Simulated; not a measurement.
# ThSb2 (UAs2 type): exact exchange against the cheap answer, part 3 of 3

Aim: see how the gap and pressure of ThSb2 (UAs2 type) move with the amount and range of exact exchange, and what each run costs.

DFT at several levels, plane waves, PAW. Earlier steps stand in the parts before.

### Step 4. HSE06 form (fraction 0.35, screening 0.1 Å⁻¹)

The input, input.yaml:

```yaml
crystal:
  lattice:
    - [4.3893744252, 0.0, 0.0]
    - [0.0, 4.3893744252, 0.0]
    - [0.0, 0.0, 9.0206123155]
  atoms:
    - { symbol: Th, position: [0.5, 0.0, 0.2774785196] }
    - { symbol: Th, position: [0.0, 0.5, 0.7225214804] }
    - { symbol: Sb, position: [0.5, 0.0, 0.6366286403] }
    - { symbol: Sb, position: [0.0, 0.5, 0.3633713597] }
    - { symbol: Sb, position: [0.0, 0.0, 0.0] }
    - { symbol: Sb, position: [0.5, 0.5, 0.0] }
basis:
  ecutwfc: 420
  ecutrho_ratio: 4
kpoints:
  mp_grid: { grid: [4, 4, 2] }
hamiltonian:
  xc: { preset: hse06, exx: { coeff: 0.35, omega: 0.1 } }
scf:
  occupations: { method: gaussian, width: 0.05 }
  n_extra_bands: 18
output:
  forces: true
  stress: true
  eigenvalues: true
  populations: true
  hubbard: { sites: [{ species: Th, l: f }] }
  dos: { projected: true, de: 0.02 }
```

Run with:

```bash
dft run input.yaml --threads 8 --pin off --max-ram 12288MiB --backend cpu --events-out ev --progress --plain --runs-dir out
```

The program printed:

```text
Warning: output.stress: scf.convergence.dr2_threshold = 1e-7 eV (the SCF's general default) is looser than the 6e-10 eV advised for a printed stress (1e-10 eV for each atom of the cell: 6). What an SCF threshold leaves in a stress goes as its square root, and in the free energy as the threshold itself, and one threshold admits the most on a small cell: of the crystals measured, under no hybrid functional and no lock of the moments, on runs that ended without the residual-converged pass, on stresses that held no estimate of that error, the worst erred by over 100 MPa in a component at 1e-7 eV an atom and by under 5 at 1e-10. Set scf.convergence.dr2_threshold to 6e-10 eV or tighter. The threshold is an SCF's pass mark: one that does not reach it within its budget of iterations ends unconverged, or closes short of it on a stop that the run arms, and scf.convergence.dr2_threshold's page says what that costs each kind of run
Warning: output.stress: scf.exx.energy_threshold = 1e-6 eV is looser than the 6e-8 eV advised for a stress under a hybrid functional (1e-8 eV for each atom of the cell: 6). Every SCF of the exchange loop can meet its threshold on dr2 while the loop round them stops early: no threshold on dr2 bounds what that leaves in the stress. Set scf.exx.energy_threshold to 6e-8 eV or tighter. The threshold is the loop's pass mark: a loop that does not reach it within its budget of cycles ends unconverged, and scf.exx.energy_threshold's page has the law
Warning: RAYON_NUM_THREADS=8 ignored (pool sized by the plan → 8); use --threads N
Th: projections on atomic orbitals take those of the free atom [Xe 4f14 5d10] 5f0 6s2 6p6 6d2 7s2, of charge +0.00 (hamiltonian.pseudopotentials.projection_atoms); the dataset's partial waves leave at most 9.8e-5 of an orbital's norm unspanned inside its sphere
scf.n_extra_bands = 18 over 42 filled bands (N_el = 84.0): the run solves 60 bands
exact exchange: scf.exx.singularity resolves to wigner_seitz, which cuts the screened interaction at the faces of the exchange supercell's Wigner-Seitz cell, so that each pair interacts once, at the shortest of its separations (the periodic images that this leaves out come, for a point-like exchange hole, to about 0.022 eV on a filled level). The cut falls within the interaction's reach, and what an exchange supercell this small leaves in the energy, the band gaps and, where it is computed, the pressure is not bounded here. The exchange supercell (the smallest cell that an SCF of this deck is solved on times the 4×4×2 mesh of the exchange sum) has its nearest image at L = 17.56 Å, 1.76 times the interaction's range 1/ω = 10.00 Å. A denser mesh of the exchange sum (kpoints.mp_grid; where a k-mesh is refused, the cell repeated along its short axes), shrinks what is left. The k-mesh (kpoints.mp_grid) can leave an error of its own, as it does under a semilocal functional: two runs of this structure under PBE, one on that k-mesh and one on a denser one or on the cell repeated (per cell), show about how large it is in the energy; in a metal the hybrid's can be larger than they show. Converge the k-mesh under the hybrid itself. See scf.exx.q_mesh
Engine: dft, aarch64-unknown-linux-gnu
Pseudopotentials: kind: paw
Pseudopotential: Th, paw, valence charge 12, recommended cutoff 420 eV (normal), Th.paw
Pseudopotential: Sb, paw, valence charge 15, recommended cutoff 420 eV (normal), Sb.paw
Functional definition: unnamed
  parameter a_1 = 0.35
  parameter omega_1 = 0.1/angstrom
  exchange = pbe_x + (-a_1)*pbe_x_sr(omega_1) + a_1*exact_x_sr(omega_1)
  correlation = pbe_c
Crystal: 6 atoms, lattice volume = 173.797 Å³
Basis set: ecut = 420 eV, 3439 PW (Γ), exchange–correlation on 60×60×128 points (8 copies of the dense FFT grid, shifted against one another)
Bands: 60, of which v1, the nominal top of the filled ones, is band 42 counted from 1 (41 counted from 0)
Symmetry: 16 space group operations
Space group: P4/nmm (ITA 129), of the structure as read, at distance tolerance 5.6e-5 Å
k-points: 12 of 32
Non-local potential: Th, projectors of the file, l = 0: 3, l = 1: 2, l = 2: 2, l = 3: 3
Non-local potential: Sb, projectors of the file, l = 0: 2, l = 1: 2, l = 2: 2, l = 3: 2
PAW form: soft (Blöchl's): semilocal exchange-correlation on the pseudo side does not see the compensation charge
PAW frozen core: Th, regenerated for the run's functional, and the local potential with it (the file was generated under x = pbe(κ = 0.804, μ = 0.2195149727645171), c = pbe(β = 0.06672455060314922))
PAW frozen core: Sb, regenerated for the run's functional, and the local potential with it (the file was generated under x = pbe(κ = 0.804, μ = 0.2195149727645171), c = pbe(β = 0.06672455060314922))
PAW one-centre angular grid: Th, 590 points (default); XC on 64 Gauss nodes
PAW one-centre angular grid: Sb, 590 points (default); XC on 64 Gauss nodes
Initial density: superposition of atomic densities (neutral atoms: chi_scale 0, normalization atom), corrected by the library's trained network
Initial wavefunctions: pseudopotential atomic-orbital guess
Functional: x = pbe(κ = 0.804, μ = 0.2195149727645171), c = pbe(β = 0.06672455060314922), warm-up for x = pbe(κ = 0.804, μ = 0.2195149727645171) + 0.35 (exact − pbe) at short range (hse, ω = 0.1 Å⁻¹), c = pbe(β = 0.06672455060314922)
SCF iter   1: F=—  HF=-52409.964605 eV  |F-HF|=—  |Δ(HF+E_count)|=         —  Δρ=5.69e-3  dr2=6.13e-2  ethr=1.77e-3  ⟨swp⟩=5.9  Hψ=3028  notcnv=0
preconditioner: auto → Kerker (q_TF=auto, 2.417 Å⁻¹)  [metal: Δε(μ)=0.038 eV  Ē_g=6.292 eV  σ=0.050 eV  W_gap=0.41  n_scr=38 (ndim 8)  ℏωp=14.9 eV  f_vac=0.000  D(μ)=5.11/eV (n_scr^D=38)]
SCF iter   2: F=—  HF=-52409.976018 eV  |F-HF|=—  |Δ(HF+E_count)|=   1.14e-2  Δρ=3.38e-3  dr2=2.10e-2  ethr=7.29e-5  ⟨swp⟩=3.9  Hψ=1531  notcnv=0  defer=4
iter 3 solved again at ethr=4.77e-7 eV; its pass at ethr=2.50e-5 eV (dr2=4.01e-4 eV) is discarded
SCF iter   3: F=—  HF=-52409.982377 eV  |F-HF|=—  |Δ(HF+E_count)|=   6.36e-3  Δρ=5.28e-4  dr2=3.74e-4  ethr=4.77e-7  ⟨swp⟩=4.4  Hψ=3364  notcnv=0  defer=1
SCF iter   4: F=—  HF=-52409.982341 eV  |F-HF|=—  |Δ(HF+E_count)|=   3.57e-5  Δρ=2.04e-4  dr2=9.18e-5  ethr=4.46e-7  ⟨swp⟩=3.1  Hψ=1385  notcnv=0  defer=1
SCF iter   5: F=—  HF=-52409.982357 eV  |F-HF|=—  |Δ(HF+E_count)|=   1.53e-5  Δρ=6.02e-5  dr2=2.03e-5  ethr=1.09e-7  ⟨swp⟩=4.4  Hψ=1422  notcnv=0  defer=1
SCF iter   6: F=—  HF=-52409.982355 eV  |F-HF|=—  |Δ(HF+E_count)|=   1.52e-6  Δρ=2.19e-5  dr2=3.80e-6  ethr=2.41e-8  ⟨swp⟩=3.2  Hψ=1269  notcnv=0  defer=1
SCF iter   7: F=—  HF=-52409.982355 eV  |F-HF|=—  |Δ(HF+E_count)|=   1.77e-7  Δρ=7.21e-6  dr2=1.66e-7  ethr=4.53e-9  ⟨swp⟩=4.3  Hψ=1506  notcnv=0  defer=1
SCF iter   8: F=—  HF=-52409.982355 eV  |F-HF|=—  |Δ(HF+E_count)|=   4.25e-8  Δρ=2.49e-6  dr2=1.91e-8  ethr=1.98e-10  ⟨swp⟩=4.3  Hψ=1755  notcnv=0
SCF iter   9: F=—  HF=-52409.982355 eV  |F-HF|=—  |Δ(HF+E_count)|=   1.27e-9  Δρ=1.04e-6  dr2=3.13e-9  ethr=2.27e-11  ⟨swp⟩=4.3  Hψ=1575  notcnv=0
[... 1 line left out ...]
SCF 1 converged in 10 iterations: F = -52409.982355 eV  dr2 = 1.56e-10
Initial density: handed on by an earlier stage of this run
Initial wavefunctions: those handed on with the density
Functional: x = pbe(κ = 0.804, μ = 0.2195149727645171) + 0.35 (exact − pbe) at short range (hse, ω = 0.1 Å⁻¹), c = pbe(β = 0.06672455060314922)
Exchange kernel: α = 0.3500, screened, ω = 0.1000 Å⁻¹, Wigner–Seitz truncation, v(0) = 3533.8704 eV·Å³, q-mesh 4×4×2, nearest image of the exchange supercell L = 17.56 Å, pair-density grid 24×24×45, without the augmentation charges, whose exchange is taken in its separable form by FFT convolution over the k-point mesh (sized by the pseudopotential files, 30×30×64 at the most), smooth part of the exact exchange by density-matrix convolution
Frozen-core exchange: fock
[... 2 lines left out ...]
eigensolver tolerance schedule calibrated: the retry pair's looser diagonalisation under-reported the residual by θ = 0.38 (0.15/decade); ethr = c·dr2/N_el runs at the constant in force after the calibration composes with the one it found (an armed cap, an earlier calibration), c = 4.2e-2
preconditioner: auto → none  [insulator: Δε(μ)=0.272 eV  Ē_g=9.303 eV  σ=0.050 eV  W_gap=1.00  n_scr=38 (ndim 8)  ℏωp=14.9 eV  f_vac=0.000  D(μ)=0.00/eV (n_scr^D=0)]
[... 1 line left out ...]
preconditioner: auto → Kerker (q_TF=auto, 2.417 Å⁻¹)  [metal: Δε(μ)=0.026 eV  Ē_g=8.861 eV  σ=0.050 eV  W_gap=0.28  n_scr=38 (ndim 8)  ℏωp=14.9 eV  f_vac=0.000  D(μ)=5.41/eV (n_scr^D=38)]
[... 8 lines left out ...]
SCF 2 converged in 10 iterations: F = -52441.586110 eV  dr2 = 2.64e-8
  Residual-converged pass: ⟨swp⟩=3.5  Hψ=1623  notcnv=0  max |occ|·‖R‖ = 6.6e-6 eV (tolerance 6.7e-6 eV)  dr2=2.51e-8  dr2_onsite=9.75e-10  max |Δocc| = 8.2e-11
hybrid outer 1: dexx = +9.420e-2 eV, tail = 5.77e-2 eV
Exchange kernel: α = 0.3500, screened, ω = 0.1000 Å⁻¹, Wigner–Seitz truncation, v(0) = 3533.8704 eV·Å³, q-mesh 4×4×2, nearest image of the exchange supercell L = 17.56 Å, pair-density grid 24×24×45, without the augmentation charges, whose exchange is taken in its separable form by FFT convolution over the k-point mesh (sized by the pseudopotential files, 30×30×64 at the most), smooth part of the exact exchange by density-matrix convolution
Frozen-core exchange: fock
[... 1 line left out ...]
preconditioner: auto → none  [insulator: Δε(μ)=0.364 eV  Ē_g=8.917 eV  σ=0.050 eV  W_gap=1.00  n_scr=38 (ndim 8)  ℏωp=14.9 eV  f_vac=0.000  D(μ)=0.00/eV (n_scr^D=0)]
[... 3 lines left out ...]
SCF 3 stopped early in 4 iterations: F = -52441.701811 eV  dr2 = 2.27e-4
  Residual-converged pass: ⟨swp⟩=4.1  Hψ=1868  notcnv=0  max |occ|·‖R‖ = 6.5e-6 eV (tolerance 6.7e-6 eV)  dr2=2.28e-4  dr2_onsite=8.68e-6  max |Δocc| = 4.5e-14
hybrid outer 2: dexx = +5.627e-3 eV, tail = 1.70e-3 eV, Δε = 1.77e-1 eV (about 2.11e-2 eV left of the loop's levels), ΔF = 1.84e-1 eV/Å (tail 1.06e-1)
Exchange kernel: α = 0.3500, screened, ω = 0.1000 Å⁻¹, Wigner–Seitz truncation, v(0) = 3533.8704 eV·Å³, q-mesh 4×4×2, nearest image of the exchange supercell L = 17.56 Å, pair-density grid 24×24×45, without the augmentation charges, whose exchange is taken in its separable form by FFT convolution over the k-point mesh (sized by the pseudopotential files, 30×30×64 at the most), smooth part of the exact exchange by density-matrix convolution
Frozen-core exchange: fock
[... 1 line left out ...]
preconditioner: auto → none  [insulator: Δε(μ)=0.366 eV  Ē_g=8.870 eV  σ=0.050 eV  W_gap=1.00  n_scr=38 (ndim 8)  ℏωp=14.9 eV  f_vac=0.000  D(μ)=0.00/eV (n_scr^D=0)]
[... 3 lines left out ...]
SCF iter   5: F=—  HF=-52441.702113 eV  |F-HF|=—  |Δ(HF+E_count)|=   2.34e-7  Δρ=2.69e-6  dr2=2.52e-7  ethr=1.26e-9  ⟨swp⟩=3.3  Hψ=1317  notcnv=0
SCF iter   6: F=—  HF=-52441.702114 eV  |F-HF|=—  |Δ(HF+E_count)|=   1.58e-6  Δρ=4.78e-6  dr2=9.10e-8  ethr=4.27e-11  ⟨swp⟩=7.5  Hψ=2975  notcnv=0  defer=14
SCF iter   7: F=—  HF=-52441.702114 eV  |F-HF|=—  |Δ(HF+E_count)|=   1.80e-8  Δρ=6.98e-7  dr2=1.86e-8  ethr=4.27e-11  ⟨swp⟩=3.3  Hψ=1388  notcnv=0
Mixer restart at iter 7: flushing history
SCF iter   8: F=—  HF=-52441.702114 eV  |F-HF|=—  |Δ(HF+E_count)|=   9.82e-8  Δρ=1.26e-6  dr2=5.40e-9  ethr=3.86e-12  ⟨swp⟩=7.4  Hψ=2754  notcnv=0  reapply=1
SCF iter   9: F=—  HF=-52441.702114 eV  |F-HF|=—  |Δ(HF+E_count)|=   1.01e-8  Δρ=9.59e-7  dr2=1.51e-8  ethr=3.86e-12  ⟨swp⟩=7.8  Hψ=2418  notcnv=0  defer=10  recentre
SCF iter  10: F=—  HF=-52441.702114 eV  |F-HF|=—  |Δ(HF+E_count)|=   1.60e-9  Δρ=6.40e-7  dr2=2.52e-9  ethr=3.86e-12  ⟨swp⟩=7.0  Hψ=2163  notcnv=0  defer=17
SCF iter  11: F=-52441.702114 eV  HF=-52441.702114 eV  |F-HF|=3.64e-11  |Δ(HF+E_count)|=  4.95e-10  Δρ=1.05e-7  dr2=6.60e-11  ethr=2.83e-12  ⟨swp⟩=8.1  Hψ=2023  notcnv=0  defer=14
SCF 4 converged in 11 iterations: F = -52441.702114 eV  dr2 = 6.60e-11
  Residual-converged pass: ⟨swp⟩=3.8  Hψ=1590  notcnv=0  max |occ|·‖R‖ = 2.7e-7 eV (tolerance 2.7e-7 eV)  dr2=6.57e-11  dr2_onsite=2.22e-12  max |Δocc| = 5.1e-16
hybrid outer 3: dexx = +2.638e-5 eV, tail = 9.10e-8 eV, Δε = 1.62e-2 eV (about 3.75e-4 eV left of the loop's levels), ΔF = 1.23e-2 eV/Å (tail 1.19e-3)
Exchange kernel: α = 0.3500, screened, ω = 0.1000 Å⁻¹, Wigner–Seitz truncation, v(0) = 3533.8704 eV·Å³, q-mesh 4×4×2, nearest image of the exchange supercell L = 17.56 Å, pair-density grid 24×24×45, without the augmentation charges, whose exchange is taken in its separable form by FFT convolution over the k-point mesh (sized by the pseudopotential files, 30×30×64 at the most), smooth part of the exact exchange by density-matrix convolution
Frozen-core exchange: fock
SCF iter   1: F=—  HF=-52441.702114 eV  |F-HF|=—  |Δ(HF+E_count)|=         —  Δρ=9.30e-7  dr2=1.54e-9  ethr=5.42e-10  ⟨swp⟩=10.8  Hψ=2441  notcnv=0
preconditioner: auto → none  [insulator: Δε(μ)=0.369 eV  Ē_g=8.861 eV  σ=0.050 eV  W_gap=1.00  n_scr=38 (ndim 8)  ℏωp=14.9 eV  f_vac=0.000  D(μ)=0.00/eV (n_scr^D=0)]
SCF iter   2: F=-52441.702114 eV  HF=-52441.702114 eV  |F-HF|=6.11e-10  |Δ(HF+E_count)|=   2.64e-9  Δρ=5.32e-7  dr2=7.84e-10  ethr=1.51e-12  ⟨swp⟩=6.5  Hψ=2315  notcnv=0  defer=22
SCF 5 converged in 2 iterations: F = -52441.702114 eV  dr2 = 7.84e-10
  Residual-converged pass: ⟨swp⟩=3.6  Hψ=1594  notcnv=0  max |occ|·‖R‖ = 2.7e-7 eV (tolerance 2.7e-7 eV)  dr2=7.84e-10  dr2_onsite=3.89e-11  max |Δocc| = 2.1e-17
hybrid outer 4: dexx = +2.880e-9 eV, tail = 1.70e-9 eV, Δε = 6.30e-5 eV (about 1.30e-5 eV left of the loop's levels), ΔF = 3.48e-5 eV/Å (tail 5.21e-4)
hybrid SCF converged: 4 outer / 27 inner (+10 warm-up), last move |dexx| = 2.88e-9 eV, tail = 1.70e-9 eV
Stability not checked: this state was not tested for a lower state beside it, because the functional holds exact exchange (a hybrid, or Hartree-Fock), whose exchange loop this test does not read (fock_operator; see scf.lower_state_search)
Free energy (F): -52441.702114 eV
Frozen-core exchange: fock
Harris-Foulkes:  -52441.702114 eV  (|F-HF|=6.11e-10)
Internal energy: -52441.702114 eV  (E = F + TS)
E sigma→0 (E₀):  -52441.702114 eV
Fermi energy:    12.665242 eV
--- Per-component energies (eV) ---
  E_band       = -797.996677
  E_kinetic    = 1277.948901
  E_local      = -6856.303609  (includes V_loc(G=0)·N_el)
  E_nonlocal   = 1757.837041
  E_hartree    = 3044.018389
  E_xc         = -929.023225
  E_vxc        = -526.250537  (∫ρ·V_xc dr)
  E_exx        = -315.939052  (= α·E_x^exact, valence–valence)
  E_paw        = -42525.642570  (= ΣΔE_a)
  E_vpaw       = -1907.386631  (= ΣTr[D̂ρ^β])
  E_aug_tail   = -0.000006  (compensation charges beyond the density's cutoff)
  E_ewald      = -7894.054749
  E_core_change = -0.543234  (= ΣΔE_core)
  E_smearing   = -0.000000  (= −TS)
  E_closure    = -0.000000  (closes the sum)
  Σ components = -52441.702114   (vs F -52441.702114, Δ=-7.28e-12)
--- Forces (eV/Å), atoms counted from 1 ---
  atom   1  Th     0.00000000     0.00000000     0.14597593
  atom   2  Th     0.00000000     0.00000000    -0.14597593
  atom   3  Sb     0.00000000     0.00000000    -0.09073670
  atom   4  Sb     0.00000000     0.00000000     0.09073670
  atom   5  Sb     0.00000000     0.00000000    -0.00000000
  atom   6  Sb     0.00000000     0.00000000    -0.00000000
  max |Σ_I F_I| component: 3.47e-18 eV/Å
--- Stress (GPa, compression-positive) ---
       -1.316772       0.000000       0.000000
        0.000000      -1.316772       0.000000
        0.000000       0.000000       2.435013
  P = ⅓ Tr σ = -0.0662 GPa (-0.662 kbar)
--- Band table (eV; the first three rows and the last of 12) ---
  k-point 0: bands = ["-31.4581", "-31.4561", "-20.5378", "-20.4535", "-20.3355", "-20.2933", "-20.2933", "-20.2717", "-20.2705", "-20.2378", "-20.2378", "-20.1730", "-18.9740", "-18.9681", "-18.9593", "-18.9532", "-18.9532", "-18.9525", "-18.9446", "-18.9446", "-18.9300", "-18.9256", "-8.0489", "-7.7796", "-7.6603", "-7.6603", "-7.6206", "-7.6206", "-1.3366", "1.6560", "2.0212", "4.8269", "7.5999", "8.0866", "8.0866", "8.7671", "10.1023", "10.8152", "10.8152", "12.2436", "12.2436", "12.4855", "13.5487", "14.6892", "14.6892", "14.7521", "15.1578", "15.2956", "15.5408", "16.0847", "16.0847", "16.1573", "16.6024", "16.6728", "16.8681", "16.9836", "16.9836", "17.2779", "17.4950", "17.4950"]
  k-point 1: bands = ["-31.4577", "-31.4561", "-20.5378", "-20.4535", "-20.3355", "-20.2932", "-20.2932", "-20.2717", "-20.2705", "-20.2379", "-20.2379", "-20.1731", "-18.9739", "-18.9677", "-18.9593", "-18.9532", "-18.9532", "-18.9524", "-18.9446", "-18.9446", "-18.9300", "-18.9256", "-7.9359", "-7.9006", "-7.6475", "-7.6475", "-7.6334", "-7.6334", "-1.1567", "1.0343", "2.3900", "4.8234", "7.5792", "8.1038", "8.1038", "9.8571", "9.9705", "10.6806", "10.6806", "11.6919", "12.3874", "12.3874", "13.2577", "14.3432", "14.8800", "14.8800", "15.2263", "15.3005", "15.4374", "15.8607", "15.8607", "15.9221", "16.7459", "16.7618", "16.9397", "16.9700", "16.9700", "17.3766", "17.5403", "17.5403"]
  k-point 2: bands = ["-31.4538", "-31.4524", "-20.5003", "-20.4348", "-20.3514", "-20.3114", "-20.2854", "-20.2852", "-20.2566", "-20.2462", "-20.2460", "-20.1869", "-18.9734", "-18.9692", "-18.9617", "-18.9575", "-18.9519", "-18.9499", "-18.9460", "-18.9445", "-18.9274", "-18.9242", "-7.9755", "-7.8697", "-7.8341", "-7.7710", "-7.6192", "-7.5911", "-0.7441", "2.0740", "2.5783", "3.0634", "7.0345", "8.7123", "9.0349", "9.3954", "9.4442", "10.1852", "10.2303", "10.7973", "11.2002", "13.2479", "13.4755", "14.1478", "14.2388", "14.7975", "15.0463", "15.7038", "15.7465", "15.9601", "16.3926", "16.6042", "16.6187", "16.7521", "16.7866", "16.9247", "17.0217", "17.1495", "17.4335", "17.5180"]
  k-point 11: bands = ["-31.4423", "-31.4423", "-20.4343", "-20.4343", "-20.3882", "-20.3882", "-20.2997", "-20.2997", "-20.2319", "-20.2319", "-20.1945", "-20.1945", "-18.9696", "-18.9696", "-18.9559", "-18.9559", "-18.9529", "-18.9529", "-18.9447", "-18.9447", "-18.9196", "-18.9196", "-7.9424", "-7.9424", "-7.9199", "-7.9199", "-7.7731", "-7.7731", "1.6698", "1.6698", "2.2322", "2.2322", "5.7695", "5.7695", "8.6937", "8.6937", "9.4816", "9.4816", "10.9242", "10.9242", "11.3665", "11.3665", "15.3005", "15.3005", "15.9442", "15.9442", "16.1844", "16.1844", "16.6480", "16.6480", "16.7094", "16.7094", "16.7413", "16.7413", "16.8178", "16.8178", "17.0868", "17.0868", "17.6112", "17.6112"]
--- Löwdin populations: 6 sites ---
  site symbol       q [e]
     0     Th     11.8229
     1     Th     11.8229
     2     Sb     15.1801
     3     Sb     15.1801
     4     Sb     14.8994
     5     Sb     14.8994
  spilling = 0.002325 (of n_electrons = 84.000000)
--- Occupation matrices: 2 shells (Löwdin-built; ε = 2.00e-2, provisional) ---
  Th0 f_5F: site group C4v (4mm)
  Th0 f_5F -      Tr n = 0.2142  λ = 0.017 0.017 0.024 0.024 0.031 0.051 0.051  [7× z3 0.14 E(0.57)]
  Th1 f_5F: site group C4v (4mm)
  Th1 f_5F -      Tr n = 0.2142  λ = 0.017 0.017 0.024 0.024 0.031 0.051 0.051  [7× z3 0.14 E(0.57)]
  Tr n, λ and their labels are of the run-group-symmetrised matrices; stabiliser: 32 of 32 elements of G0×{1,Θ} (closed), max defect 1.5e-16 at τ = 4.2e-3
```

It took 31 s on 8 threads of Arm Neoverse V2, shared host; peak memory 3 GiB.

In short: volume 28.966 Å³/atom, pressure -0.07 GPa, no gap.

States per cell in windows of 1 eV (zero at the Fermi level), total and by projection:

| from | to | total | Sb 5p | Th 5f | Th 6d |
| --- | --- | --- | --- | --- | --- |
| -7 | -6 | 0.23 | 0.19 | 0.00 | 0.02 |
| -6 | -5 | 2.53 | 1.75 | 0.03 | 0.36 |
| -5 | -4 | 2.22 | 1.50 | 0.03 | 0.43 |
| -4 | -3 | 4.88 | 3.06 | 0.07 | 1.36 |
| -3 | -2 | 4.53 | 2.69 | 0.17 | 1.39 |
| -2 | -1 | 4.17 | 2.64 | 0.32 | 1.00 |
| -1 | 0 | 1.33 | 0.86 | 0.16 | 0.22 |
| 0 | 1 | 1.46 | 0.77 | 0.19 | 0.31 |
| 1 | 2 | 1.79 | 0.52 | 0.39 | 0.63 |
| 2 | 3 | 5.40 | 0.78 | 1.54 | 2.27 |
| 3 | 4 | 10.65 | 0.60 | 6.47 | 2.47 |

Below -7 eV the file holds 2.6 more states, down to its end at -10 eV.

### Step 5. The sweep

The summary covers parts 1 to 3.

| level | exact exchange | gap on the mesh (eV) | change of gap (eV) | pressure (GPa) | wall time | CPU time |
| --- | --- | --- | --- | --- | --- | --- |
| PBE | 0.00 | metal | 0 | 2.0 | 1.4 s | 9.3 s |
| HSE06 form (fraction 0.35) | 0.35 | metal | 0 | 0.2 | 27 s | 3.1 min |
| HSE06 form (fraction 0.35, screening 0.1 Å⁻¹) | 0.35 | metal | 0 | -0.1 | 31 s | 3.6 min |

Changes count from PBE. Times are on 8 threads of Arm Neoverse V2, shared host; the hybrid runs also made densities of states.

Every hybrid shown leaves the cell metallic on this mesh. The pressure spans -0.1 to 2.0 GPa, negative where a level wants a smaller cell on this coarse mesh, whose own error is in all of them. «metal» means no gap on the mesh; bands that overlap can still move apart without opening one. The median run with exact exchange took 21 times the CPU time of the cheap one. Gaps are over this coarse mesh alone, and total energies of different levels can't be compared. Spin–orbit coupling is left out, though the cell holds Th; in elements this heavy it can shift levels and gaps by tenths of an eV. The program warned that the SCF threshold is loose for the stress of this hybrid run. For a metal under a hybrid functional this mesh is coarse.
